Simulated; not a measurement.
Computed with an electronic-structure code, DFT PBE, scalar-relativistic, plane waves, PAW. All cells share a 420 eV cutoff and Γ-centred k meshes spaced at most about 0.3 Å⁻¹ (about 0.25 or finer for metals, 2π included). No spin polarisation in the final relaxations.

Temperature and zero-point effects are left out. All come from trial cells, and lower structures may exist.

Question: Which of these relaxed structures of SbSe₃N is the lowest in energy?
A.

Space group Amm2 (No. 38). a = 6.386 Å, b = 8.954 Å, c = 5.577 Å, α = 90.00°, β = 90.00°, γ = 90.00°
```tsv
atom	site	symmetry	x	y	z
Sb	2b	mm2	0.5000	0.0000	0.4686
Se	4e	m..	0.5000	0.6378	0.3845
Se	2a	mm2	0.0000	0.0000	0.5369
N	2a	mm2	0.0000	0.0000	0.8326
```

B.

Space group Pm-3m (No. 221). a = 4.537 Å, b = 4.537 Å, c = 4.537 Å, α = 90.00°, β = 90.00°, γ = 90.00°
```json
{"atom": "Sb", "site": "1a", "symmetry": "m-3m", "x": "0.0000", "y": "0.0000", "z": "0.0000"}
{"atom": "Se", "site": "3c", "symmetry": "4/mm.m", "x": "0.0000", "y": "0.5000", "z": "0.5000"}
{"atom": "N", "site": "1b", "symmetry": "m-3m", "x": "0.5000", "y": "0.5000", "z": "0.5000"}
```

C.

Space group P4mm (No. 99). a = 5.187 Å, b = 5.187 Å, c = 5.095 Å, α = 90.00°, β = 90.00°, γ = 90.00°
```
atom  site  symmetry       x       y       z
  Sb    1a       4mm  0.0000  0.0000  0.3651
  Se    2c      2mm. 0.0000  0.5000  0.6470
  Se    1b       4mm  0.5000  0.5000  0.7556
   N    1a       4mm  0.0000  0.0000  0.7594
```

D.

Space group P4mm (No. 99). a = 4.454 Å, b = 4.454 Å, c = 5.867 Å, α = 90.00°, β = 90.00°, γ = 90.00°
```tsv
atom	site	symmetry	x	y	z
Sb	1a	4mm	0.0000	0.0000	0.8927
Se	1b	4mm	0.5000	0.5000	0.0115
Se	2c	2mm.	0.0000	0.5000	0.5909
N	1b	4mm	0.5000	0.5000	0.6819
```

Answer: D. It has space group P4mm (No. 99); the next, A, with space group Amm2 (No. 38), lies 181 meV/atom higher. Counting Sb or Se atoms around N (for each partner element, those within 1.25 times its shortest distance or 1.15 times the sum of covalent radii, where it is the nearest in units of that sum or under 1.3; a plus sign parts groups by distance over the sum of covalent radii), the lowest has N 1+4 and the next has N 1. The next holds Se–Se pairs (shortest 2.47 Å); in the lowest the shortest Se–Se distance is 3.15 Å. Even the lowest lies +0.56 eV/atom against the elements.

The k mesh leaves some 4 meV/atom of noise in the energy of each metallic cell. No dispersion correction is applied, so the spacing and binding between layers, chains or molecules are poorly described (P4mm at 23.3 Å³/atom, P4mm at 27.4 Å³/atom), and this can change margins and order among such cells. These runs have no spin–orbit coupling, which can matter for Sb. Cells relaxed within their symmetry can be saddle points. Some candidate types were left out of the draw beforehand, so a known form may be missing.

Run times: 4 of the runs behind this (PBE cell relaxation; inputs of 5 atoms) took 61 s to 17 min of wall time each, on one thread of Arm Neoverse N1. Launch command: `dft run input.yaml --threads 1 --pin off --max-ram 2560MiB --backend cpu --events-out ev --progress --plain --runs-dir out`. The hosts were shared, so the times are rough. The program was a development build.
